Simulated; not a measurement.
# Calculated gradients around a point defect for ZnS with Cd replacing Zn

Defect: Cd replacing Zn, neutral cell, 24 atoms; a supercell of ZnS (space group P6_3mc) built from a structure deposited in the COD, with the ions relaxed around the defect (PBE).

Space group P31m (No. 157); a = 6.6211, c = 12.5200 Å, γ = 120.00°.

| site | Wyckoff | site symmetry | x | y | z |
| --- | --- | --- | --- | --- | --- |
| Cd | 1a | 3.m | 0.0000 | 0.0000 | 0.9995 |
| Zn2 | 2b | 3.. | 0.3333 | 0.6667 | 0.0013 |
| Zn4 | 1a | 3.m | 0.0000 | 0.0000 | 0.5009 |
| Zn5 | 2b | 3.. | 0.3333 | 0.6667 | 0.4995 |
| Zn7 | 3c | ..m | 0.3368 | 0.3368 | 0.2528 |
| Zn10 | 3c | ..m | 0.3364 | 0.0000 | 0.7469 |
| S13 | 1a | 3.m | 0.0000 | 0.0000 | 0.1991 |
| S14 | 2b | 3.. | 0.3333 | 0.6667 | 0.1879 |
| S16 | 1a | 3.m | 0.0000 | 0.0000 | 0.6883 |
| S17 | 2b | 3.. | 0.3333 | 0.6667 | 0.6848 |
| S19 | 3c | ..m | 0.3338 | 0.3338 | 0.4392 |
| S22 | 3c | ..m | 0.3546 | 0.0000 | 0.9327 |

One atom of each set is listed.

The numbers come from a DFT calculation (r2SCAN, plane waves and PAW, scalar-relativistic, 500 eV cutoff, Γ-centred 3×3×2 k-points, Fermi–Dirac smearing 0.01 eV).

C_Q = eQV_zz/h, which is 24.18 MHz for Q = 1 b and V_zz = 10²¹ V/m²; η = (V_xx − V_yy)/V_zz.

Moments used: Q(33S) = -69.40 mb; Q(67Zn) = 122.0 mb. A dash for C_Q marks nuclei without such a moment.

The last gradient column comes from a run on the pure host: its own cell of 8 atoms at the same lattice, r2SCAN, 10×10×3 k-points, ions relaxed with PBE. Small differences can come from the two k-meshes.

Task: What gradients do the nuclei at and around the defect feel?

Result: The run is not spin-polarised.

```tsv
site	atoms alike	distance (Å)	to the next image (Å)	V_zz (10²¹ V/m²)	η	C_Q (MHz)	V_zz (η) in the pure host
Cd	1	0.00	6.62	0.48	0.00	–	Zn 0.15 (0.00)
S22	3	2.49	4.35	1.43	0.29	-2.41	0.20 (0.00)
S13	1	2.50	7.08	-1.01	0.00	1.69	0.094 (0.00)
Zn2	2	3.82	3.82	0.35	0.00	1.04	0.15 (0.00)
Zn10	3	3.87	5.41	0.37	0.20	1.09	0.007 (0.00)
Zn7	3	3.88	5.42	-0.53	0.38	-1.56	0.007 (0.00)
S19	3	5.93	7.05	-0.56	0.77	0.939	0.20 (0.00)
Zn5	2	7.33	7.33	-0.10	0.00	-0.303	0.15 (0.00)
```

The nearest sites are listed, then the nearest (where missing) and the farthest of each element: 8 of 12 sites, with |V_zz| up to 0.33 on the others.

Against the pure host, among the host's own atoms, the gradient tensor moves most on S22 at 2.49 Å, by 1.25 along its most changed direction (V_zz from 0.20 to 1.43); on Zn5, the farthest listed (7.33 Å), it moves by 0.25. On S19 the largest value lies along another axis than in the host, so the two V_zz can't be compared directly. On S13 and Zn5 the defect's part outweighs the host's, and V_zz turns sign along the same axis.

The impurity has 4 S at 2.49–2.50 Å.

The defect repeats with the cell of 24 atoms, so it feels its images. Zn2 and Zn5 lie about as near to a second image as to the first, so V_zz and η there (zeros too) aren't those beside a lone defect. The relaxation keeps the site symmetry 3m of the start, so the impurity can move only along its axis; a start off the site could end lower. Without spin–orbit coupling (the program notes it for Cd) the gradients can shift by some per cent, and by up to a factor of two, as the program warns. With these PAW files V_zz is typically within 2 to 3 % of all-electron values, but misses above 10 % occur on Zn.

Timing: of two timed runs behind this (inputs of 8 to 24 atoms), the shorter took 82 s of wall time and the longer 1.7 min, on one thread of Arm Neoverse N1 or Intel Xeon 6975P-C (Granite Rapids). Launch command: `dft run input.yaml --threads 1 --pin off --max-ram 3072MiB --backend cpu --events-out ev --progress --plain --runs-dir out`. The machines were shared with other jobs. The program was a development build.
